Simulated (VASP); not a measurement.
Write the native input for VASP 6.6.1 that does the following.

| Item | Value |
| --- | --- |
| Task | density of states |
| Functional | PBE |
| Potentials or basis | VASP PAW PBE potentials, release 64 (S) |
| Cutoff | 520 eV |
| k mesh | 16 × 16 × 16 |
| Occupations | fermi-dirac, width 0.03 eV |
| Spin | no spin polarisation |
| Dipole correction | no |
| k mesh for the DOS | 24 × 24 × 24 |
| Occupations for the DOS | tetrahedron |
| Further INCAR settings | ALGO = Normal; EDIFF = 1e-06; NBANDS = 9 |

S:

```xyz
1
Lattice="0.0000 1.9940 1.9940 1.9940 0.0000 1.9940 1.9940 1.9940 0.0000" Properties=species:S:1:pos:R:3 pbc="T T T"
S     0.0000    0.0000    0.0000
```

This isn't the form of S at room conditions, which is orthorhombic, of S8 rings.

The input as run:

POSCAR

```
S
1.0
    0.0000000000      1.9939585068      1.9939585068
    1.9939585068      0.0000000000      1.9939585068
    1.9939585068      1.9939585068      0.0000000000
S
1
Direct
    0.0000000000      0.0000000000      0.0000000000
```

INCAR.step1

```
PREC = Accurate
ENCUT = 520
EDIFF = 1E-6
ISMEAR = -1
SIGMA = 0.03
LREAL = F
LASPH = T
NELM = 60
ALGO = Normal
ISIF = 2
LWAVE = F
LCHARG = T
GGA = PE
NBANDS = 9
```

KPOINTS.step1

```
Automatic mesh
0
Gamma
  16 16 16
```

INCAR.step2

```
PREC = Accurate
ENCUT = 520
EDIFF = 1E-6
ISMEAR = -5
SIGMA = 0.03
LREAL = F
LASPH = T
NELM = 60
ALGO = Normal
ISIF = 2
LWAVE = F
LCHARG = F
GGA = PE
LORBIT = 10
NBANDS = 9
NEDOS = 1001
ICHARG = 11
```

KPOINTS.step2

```
Automatic mesh
0
Gamma
  24 24 24
```

Potentials or basis: VASP PAW PBE potentials, release 64 (S).

Run with:

```sh
$ cat potpaw_PBE.64/S/POTCAR > POTCAR
$ cp INCAR.step1 INCAR
$ cp KPOINTS.step1 KPOINTS
$ mpirun -np 1 vasp_std > vasp.out
$ cp INCAR.step2 INCAR
$ cp KPOINTS.step2 KPOINTS
$ mpirun -np 1 vasp_std > vasp.out
```

It gave:

| Quantity | Value |
| --- | --- |
| Valence electrons inside the program's atomic spheres | S 3.46 |

Wall time 28 s on 1 thread of AMD EPYC 9R45 (Zen 5), with other jobs on the host, peak memory 0.13 GiB.
